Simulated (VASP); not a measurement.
# ZrC: surface energy

ZrC, slab, 14 atoms in the cell. PBE; PAW potentials Zr_sv, C (PBE set).

Crystal: ZrC, Fm-3m; Vacuum (Å): 12; k-point spacing in the plane (1/Å): 0.25; Face: (1 0 0); Atomic planes: 7; Free planes on each face: all; Starting cell: bulk cell relaxed first with the same functional.

## Input

INCAR.step1:
```
PREC     = Accurate       # precision mode
ENCUT    = 600            # plane-wave cutoff, eV
EDIFF    = 1E-7           # SCF threshold, eV
ISMEAR   = 1              # smearing method
SIGMA    = 0.1            # smearing width, eV
LREAL    = F              # projectors in reciprocal space
LASPH    = T              # aspherical terms in the spheres
ALGO     = Normal         # electronic algorithm
NELM     = 120            # most SCF steps
LWAVE    = F              # write WAVECAR
LCHARG   = F              # write CHGCAR
GGA      = PE             # functional
KPAR     = 4             
```

INCAR.step3, as INCAR.step1 but for:
```
+ LVHAR = T
+ LVACPOTAV = T
+ LDIPOL = T
+ IDIPOL = 3
+ DIPOL = 0.5 0.5 0.5
+ AMIN = 0.01
+ IBRION = 2
+ NSW = 80
+ EDIFFG = -0.005
+ ISIF = 2
```

KPOINTS.step1:
```
Automatic mesh
0
Gamma
  8 8 23
  0 0 0
```

KPOINTS.step2:
```
Automatic mesh
0
Gamma
  8 8 1
  0 0 0
```

POSCAR.step1:
```
ZrC
1.0
    3.3302490506      0.0000000000      0.0000000000
    0.0000000000      3.3302490506      0.0000000000
    1.6651245253      1.6651245253      2.3548416867
Zr C
1 1
Direct
    0.5000000000      0.5000000000      0.0000000000
    0.0000000000      0.0000000000      0.0000000000
```

POSCAR.step2:
```
ZrC
1.0
    3.3302490506      0.0000000000      0.0000000000
    0.0000000000      3.3302490506      0.0000000000
    0.0000000000      0.0000000000     26.1290501181
Zr C
7 7
Direct
    0.7500000000      0.7500000000      0.2296294727
    0.2500000000      0.2500000000      0.3197529817
    0.7500000000      0.7500000000      0.4098764909
    0.2500000000      0.2500000000      0.5000000000
    0.7500000000      0.7500000000      0.5901235091
    0.2500000000      0.2500000000      0.6802470183
    0.7500000000      0.7500000000      0.7703705273
    0.2500000000      0.2500000000      0.2296294727
    0.7500000000      0.7500000000      0.3197529817
    0.2500000000      0.2500000000      0.4098764909
    0.7500000000      0.7500000000      0.5000000000
    0.2500000000      0.2500000000      0.5901235091
    0.7500000000      0.7500000000      0.6802470183
    0.2500000000      0.2500000000      0.7703705273
```

Commands (each step's output is kept before the next begins):
```
cat potpaw_PBE.64/Zr_sv/POTCAR potpaw_PBE.64/C/POTCAR > POTCAR
cp INCAR.step1 INCAR
cp KPOINTS.step1 KPOINTS
cp POSCAR.step1 POSCAR
mpirun -np 4 vasp_std > vasp.out
rm WAVECAR CHG
cp KPOINTS.step2 KPOINTS
cp POSCAR.step2 POSCAR
mpirun -np 4 vasp_std > vasp.out
rm WAVECAR CHG
cp INCAR.step3 INCAR
mpirun -np 4 vasp_std > vasp.out
```

## Result

- Surface energy (J/m²): 1.59
- Surface energy, atoms not relaxed (J/m²): 1.68
- Work function, upper and lower face (eV): 4.08, 4.08

Work function: 4.08 eV on both faces.

Spacings from the top against the bulk: -2.0 %, -0.0 %, +0.1 %.

VASP 6.6.1 took 1533 s on 4 cores (Intel Xeon Platinum 8488C (Sapphire Rapids)), a shared host.
